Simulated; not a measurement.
All numbers below come from an electronic-structure code, DFT PBE, scalar-relativistic, plane waves, PAW. All cells share a 420 eV cutoff and Γ-centred k meshes spaced about 0.3 Å⁻¹ or finer (0.25 for metals, 2π included). No spin polarisation.

Relaxed structures of Sr₄LiS₂, with energies over the first row. Coordination counts Li or Sr atoms around S (for each partner element, those within 1.25 times its shortest distance or 1.15 times the sum of covalent radii, where it is the nearest in units of that sum or under 1.3; a slash parts the counts of unlike sites).

```
#  form                               sites  V (Å³/atom)  coordination  ΔE (meV/atom)
1  P2/m          Li 1b; Sr 2m, 2n; S 1c, 1h         36.0           S 6              0
2  P3m1  Li 1a; Sr 1b, 1b, 1a, 1a; S 1c, 1b         40.7         S 4/6             73
3  Pmmm      Li 1g; Sr 1a, 1c, 2t; S 1e, 1h         37.2         S 4/6            112
```

A further structure, relaxed alike:

```cif
data_structure
_symmetry_space_group_name_H-M 'R-3m:H'
_symmetry_Int_Tables_number 166
_cell_length_a 9.7830
_cell_length_b 9.7830
_cell_length_c 10.6962
_cell_angle_alpha 90.000
_cell_angle_beta 90.000
_cell_angle_gamma 120.000
_cell_volume 886.55
loop_
_atom_site_label
_atom_site_type_symbol
_atom_site_symmetry_multiplicity
_atom_site_Wyckoff_symbol
_atom_site_fract_x
_atom_site_fract_y
_atom_site_fract_z
_atom_site_occupancy
Li1 Li 3 b 0.00000 0.00000 0.50000 1
Sr1 Sr 9 e 0.16667 0.33333 0.33333 1
Sr2 Sr 3 a 0.00000 0.00000 0.00000 1
S1 S 6 c 0.00000 0.00000 0.72648 1
```

Problem. Where does it fall in the ranking, and at what energy?

Solution. It is the highest, 125 meV/atom above row 1, with space group R-3m (No. 166) and 42.2 Å³/atom. Counting Li or Sr atoms around S, this cell has S 5 and row 1 has S 6. Li is surrounded by 2 S at 2.42 Å and 6 Sr at 3.34 Å; Sr on a site of symmetry 2/m is surrounded by 2 S at 2.90 Å and 2 Li at 3.34 Å; Sr on a site of symmetry -3m is surrounded by 2 S at 2.93 Å, 6 Sr at 4.55 Å, 6 Sr at 4.89 Å and 2 Li at 5.35 Å; S has 1 Li at 2.42 Å and 4 Sr at 2.90–2.93 Å.

The k mesh leaves some 4 meV/atom of noise in the energy of each metallic cell. In P2/m, P3m1, Pmmm, R-3m an odd number of electrons in the primitive cell allows no gap without spin; a larger cell or a magnetic state could open one. With atoms moved at random, row 2 (by 181 meV/atom) fell into a lower structure. Row 1, row 3 and the further cell had no clear such test and can be saddle points.

Time and hardware: 4 of the runs behind this (PBE cell relaxation; inputs of 7 atoms) took 78 s to 2.8 min of wall time each, on one thread of Intel Xeon Platinum 8375C (Ice Lake). Launch command: `dft run input.yaml --threads 1 --pin off --max-ram 2560MiB --backend cpu --events-out ev --progress --plain --runs-dir out`. The hosts were shared with other jobs. The program was a development build.
